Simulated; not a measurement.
# Rb3Bi: from a trial structure to a relaxed crystal

Level of theory: DFT PBE, scalar-relativistic, plane waves, PAW. Cutoff 420 eV, Γ-centred k mesh, Gaussian smearing, no spin polarisation in the final step.

The start puts Rb3Bi on the TiAl3 (D0_22) structure type (I4/mmm, No. 139), with Bi in place of Ti, Rb in place of Al, at a guessed volume.

```xyz
4
Lattice="-2.8622 2.8622 6.3934 2.8622 -2.8622 6.3934 2.8622 2.8622 -6.3934" Properties=species:S:1:pos:R:3 pbc="T T T"
Rb    0.0000    0.0000    6.3934
Rb    2.8622    0.0000    3.1967
Rb    0.0000    2.8622    3.1967
Bi    0.0000    0.0000    0.0000
```

Steps on the 12×12×12 mesh (4 atoms). 9 of 12 steps are shown, and the free energy counts from the last. Trial steps that were taken back and renewals of the plane-wave basis can be among the rows.

| step | ΔF (meV/atom) | V (Å³/atom) | P (GPa) |
| --- | --- | --- | --- |
| 1 | 108.1 | 52.37 | -0.38 |
| 2 | 77.9 | 51.83 | -0.41 |
| 3 | 48.3 | 50.16 | -0.25 |
| 4 | 27.0 | 48.53 | -0.04 |
| 5 | 12.9 | 47.38 | 0.14 |
| 6 | 2.9 | 48.31 | -0.10 |
| 7 | 0.8 | 47.54 | 0.03 |
| 9 | 0.1 | 47.58 | 0.04 |
| 12 | 0.0 | 47.78 | 0.00 |

A final relaxation ran on a 10×10×10 mesh. The relaxed crystal, Fm-3m (No. 225):

```
Rb Bi
1.0
     0.00000    4.57170    4.57170
     4.57170    0.00000    4.57170
     4.57170    4.57170    0.00000
Rb Bi
3 1
Direct
  0.50000 0.50000 0.50000
  0.75000 0.75000 0.75000
  0.25000 0.25000 0.25000
  0.00000 0.00000 0.00000
```

```
Volume per atom          : 47.78 Å³
Density                  : 4.04 g/cm³
Energy over the elements : -0.31 eV/atom
Gap on the 10×10×10 mesh : 0 eV (a metal)
```

Energies over the elements count from the elements' standard structures at the same level, with no empirical corrections.

The final run used a 10×10×10 mesh on its 4-atom cell and 0.10 eV smearing. For metals, differences of a few meV/atom aren't resolved. Spin–orbit coupling is left out.

Symmetry constrained the relaxation, so the result can be a saddle point.

Cost: 3 runs of about 4.9 core-minutes in all, on Intel Xeon 6975P-C (Granite Rapids) (shared hosts).